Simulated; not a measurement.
# Forms of ZrB3: one energy to predict

Computed with DFT PBE, scalar-relativistic, plane waves, PAW. All cells share a 420 eV cutoff and Γ-centred k meshes spaced at most about 0.3 Å⁻¹ (about 0.25 or finer for metals, 2π included). No spin polarisation.

These are static total energies at zero pressure. Rows are sorted by volume; energies count from the lowest form computed. Coordination counts B atoms around Zr (those within 1.25 times the shortest such distance or 1.15 times the sum of covalent radii; a plus sign parts nearer from farther groups). The table shows 5 of 6 forms computed.

| row | form | source | atoms | coordination | V (Å³/atom) | gap on mesh (eV) | ΔE (meV/atom) |
| --- | --- | --- | --- | --- | --- | --- | --- |
| 1 | P6/mmm | invented | 4 | Zr 12 | 9.9 | 0 | 0 |
| 2 | Cu3Au (L1_2) type, Pm-3m | invented | 4 | Zr 12 | 10.1 | 0 | ? |
| 3 | TiAl3 (D0_22) type, I4/mmm | invented | 4 | Zr 4+8 | 10.4 | 0 | 779 |
| 4 | P6_322 | invented | 8 | Zr 6 | 11.3 | 0 | 558 |
| 5 | Ni3Sn (D0_19) type, P6_3/mmc | invented | 8 | Zr 12 | 11.8 | 0 | 680 |

The cell of row 2:

```
CELL_PARAMETERS angstrom
3.42962 0.00000 0.00000
0.00000 3.42962 0.00000
0.00000 0.00000 3.42962
ATOMIC_POSITIONS crystal
Zr 0.00000 0.00000 0.00000
B 0.00000 0.50000 0.50000
B 0.50000 0.00000 0.50000
B 0.50000 0.50000 0.00000
```

Question: Estimate the missing energy, and say where the row ranks.

Answer: 0.69 eV/atom, which puts it above row 5 and below row 3. Counting B atoms around Zr, row 2 and the lowest form (row 1) both have Zr 12. The lowest form (row 1) holds B–B nets (shortest 1.79 Å); in row 2 the shortest B–B distance is 2.43 Å.

An observed structure of this formula, if there is one, may be missing.

For metals, differences of a few meV/atom aren't resolved. Cells relaxed within their symmetry can be saddle points. Some candidate types were left out of the draw beforehand, so a known form may be missing.
